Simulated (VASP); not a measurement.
The system is Cu3N.

```
CELL_PARAMETERS angstrom
3.82000 0.00000 0.00000
0.00000 3.82000 0.00000
0.00000 0.00000 3.82000
ATOMIC_POSITIONS crystal
N 0.00000 0.00000 0.00000
Cu 0.50000 0.00000 0.00000
Cu 0.00000 0.50000 0.00000
Cu 0.00000 0.00000 0.50000
```

The cell was built by a generator and needn't be a form met in nature.

| Quantity | Value |
| --- | --- |
| Program | VASP 6.6.1 |
| Task | relaxation of cell and atoms |
| Functional | LDA |
| Potentials or basis | VASP PAW LDA potentials, release 64 (N, Cu) |
| Cutoff | 600 eV |
| k mesh | 10 × 10 × 10 |
| Occupations | gaussian, width 0.15 eV |
| Spin | no spin polarisation |

At the start: pressure -9.0 GPa; volume 13.94 Å³/atom.

Task: How do energy, volume and symmetry change on relaxing?

Result: Over 12 steps the energy falls by 29.9 meV/atom and the volume is 12.97 Å³/atom (-7.0 %); space group Pm-3m (No. 221, to 0.05 Å).

Step by step:
```tsv
step	energy change (eV)	largest force (eV/Å)	pressure (GPa)	volume (Å³)
1	0.0000	0.0000	-9.04	55.74
2	-0.0754	0.0000	6.85	49.64
3	-0.1197	0.0000	0.33	51.80
4	-0.1196	0.0000	-0.32	51.93
5	-0.1196	0.0000	-0.49	51.92
6	-0.1196	0.0000	-0.27	51.90
7	-0.1196	0.0000	-0.26	51.90
8	-0.1196	0.0000	-0.29	51.90
9	-0.1196	0.0000	-0.27	51.90
10	-0.1196	0.0000	-0.25	51.89
11	-0.1196	0.0000	-0.26	51.89
12	-0.1197	0.0000	-0.18	51.87
```

Final structure:
```
N Cu
1.0
     3.72936    0.00000    0.00000
     0.00000    3.72936    0.00000
     0.00000    0.00000    3.72936
N Cu
1 3
Direct
  0.00000 0.00000 0.00000
  0.50000 0.00000 0.00000
  0.00000 0.50000 0.00000
  0.00000 0.00000 0.50000
```

Caveat: the run has no spin polarisation.

Cost: the LDA cell relaxation behind this (4 atoms in its input) took 5 min on one MPI rank of AMD EPYC 9R45 (Zen 5). Command: `mpirun -np 1 vasp_std > vasp.out`. The host was shared with other jobs, which can slow a run.
